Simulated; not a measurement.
# Ge2Pt: from a trial structure to a relaxed crystal

Method: DFT PBE, scalar-relativistic, plane waves, PAW. Cutoff 420 eV, Γ-centred k mesh, Gaussian smearing, no spin polarisation in the final step.

The start puts Ge2Pt on the cubic Laves (C15) structure type (Fd-3m, No. 227), with Pt in place of Mg, Ge in place of Cu, at a guessed volume.

```
CELL_PARAMETERS angstrom
0.00000 3.74346 3.74346
3.74346 0.00000 3.74346
3.74346 3.74346 0.00000
ATOMIC_POSITIONS crystal
Ge 0.62500 0.62500 0.62500
Ge 0.12500 0.62500 0.62500
Ge 0.62500 0.62500 0.12500
Ge 0.62500 0.12500 0.62500
Pt 0.00000 0.00000 0.00000
Pt 0.25000 0.25000 0.25000
```

Cell and atoms relax at zero pressure; the relaxation can't lower the symmetry of the start.

Formation energies are uncorrected and refer to the elements' standard structures at the same level.

**Question.** Describe the relaxed structure.

**Answer.** It keeps Fd-3m (No. 227). The result has the cubic Laves (C15) structure. Conventional cell: a = 7.547 Å. Ge has 6 Ge at 2.67 Å and 6 Pt at 3.13 Å; around Pt lie 12 Ge at 3.13 Å and 4 Pt at 3.27 Å.

```cif
data_structure
_symmetry_space_group_name_H-M 'Fd-3m:1'
_symmetry_Int_Tables_number 227
_cell_length_a 7.5472
_cell_length_b 7.5472
_cell_length_c 7.5472
_cell_angle_alpha 90.000
_cell_angle_beta 90.000
_cell_angle_gamma 90.000
_cell_volume 429.89
loop_
_atom_site_label
_atom_site_type_symbol
_atom_site_symmetry_multiplicity
_atom_site_Wyckoff_symbol
_atom_site_fract_x
_atom_site_fract_y
_atom_site_fract_z
_atom_site_occupancy
Ge1 Ge 16 d 0.12500 0.62500 0.12500 1
Pt1 Pt 8 a 0.50000 0.00000 0.50000 1
```

**Question.** What are its volume, energy, density and gap?

**Answer.** The volume per atom is 17.91 Å³ and the density is 10.52 g/cm³. The energy over the elements is 0.44 eV/atom and the gap on the 10×10×10 mesh is 0 eV (a metal).

The final run used a 10×10×10 mesh on its 6-atom cell and 0.10 eV smearing. The k mesh leaves about 4 meV/atom of noise in metals. Spin–orbit coupling is left out. Symmetry constrained the relaxation, so the result can be a saddle point. The steps took about 17 core-seconds in all.

Cost: 2 runs of about 0.29 core-minutes in all, on AMD EPYC 9R45 (Zen 5) (shared hosts).